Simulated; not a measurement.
Level of theory: DFT PBE, scalar-relativistic, plane waves, PAW. All cells share a 420 eV cutoff and Γ-centred k meshes spaced at most about 0.3 Å⁻¹ (about 0.25 or finer for metals, 2π included). Spin is collinear in cells that carry moments; the others ran without spin or lost their moments.

These are static total energies at zero pressure.

Two forms of Al₂MoN₃ were relaxed alike.

A. (no moments)

```yaml
crystal:
  lattice:
    - [2.79181, 1.61185, 2.54784]
    - [-2.79181, 1.61185, 2.54784]
    - [0.00000, -3.22370, 2.54784]
  atoms:
    - { symbol: Al, position: [0.66807, 0.66807, 0.66807] }
    - { symbol: Al, position: [0.33193, 0.33193, 0.33193] }
    - { symbol: Mo, position: [0.00000, 0.00000, 0.00000] }
    - { symbol: N, position: [0.00000, 0.50000, 0.00000] }
    - { symbol: N, position: [0.50000, 0.00000, 0.00000] }
    - { symbol: N, position: [0.00000, 0.00000, 0.50000] }
```

B. (parallel moments up to 1.2 μB, small opposite ones on other atoms)

```yaml
crystal:
  lattice:
    - [5.20125, 0.00000, 0.00000]
    - [-2.60063, 4.50442, 0.00000]
    - [0.00000, 0.00000, 2.63823]
  atoms:
    - { symbol: Al, position: [0.33333, 0.66667, 0.50000] }
    - { symbol: Al, position: [0.66667, 0.33333, 0.50000] }
    - { symbol: Mo, position: [0.00000, 0.00000, 0.50000] }
    - { symbol: N, position: [0.50000, 0.50000, 0.00000] }
    - { symbol: N, position: [0.50000, 0.00000, 0.00000] }
    - { symbol: N, position: [0.00000, 0.50000, 0.00000] }
```

Question: Which would you expect to be lower, and how large is the difference?

Answer: A is lower, by 0.48 eV/atom. A has space group R-3m (No. 166), 11.5 Å³/atom and no gap on its mesh; B has space group P6/mmm (No. 191), 10.3 Å³/atom and no gap. Counting N atoms around Al and Mo (those within 1.25 times the shortest such distance or 1.15 times the sum of covalent radii; the shortest distance is added where it is long for a bond), A has Al 3, Mo 6 and B has Al 6, Mo 12 from 2.9 Å. Their magnetic states differ too. The lower one is the more open, so pressure narrows the difference. Both come from invented guesses.

The magnetic state reached may not be the lowest. Cells relaxed within their symmetry can be saddle points. Some structure types and database cells were kept out of the candidates from the start, so a known form may be missing.
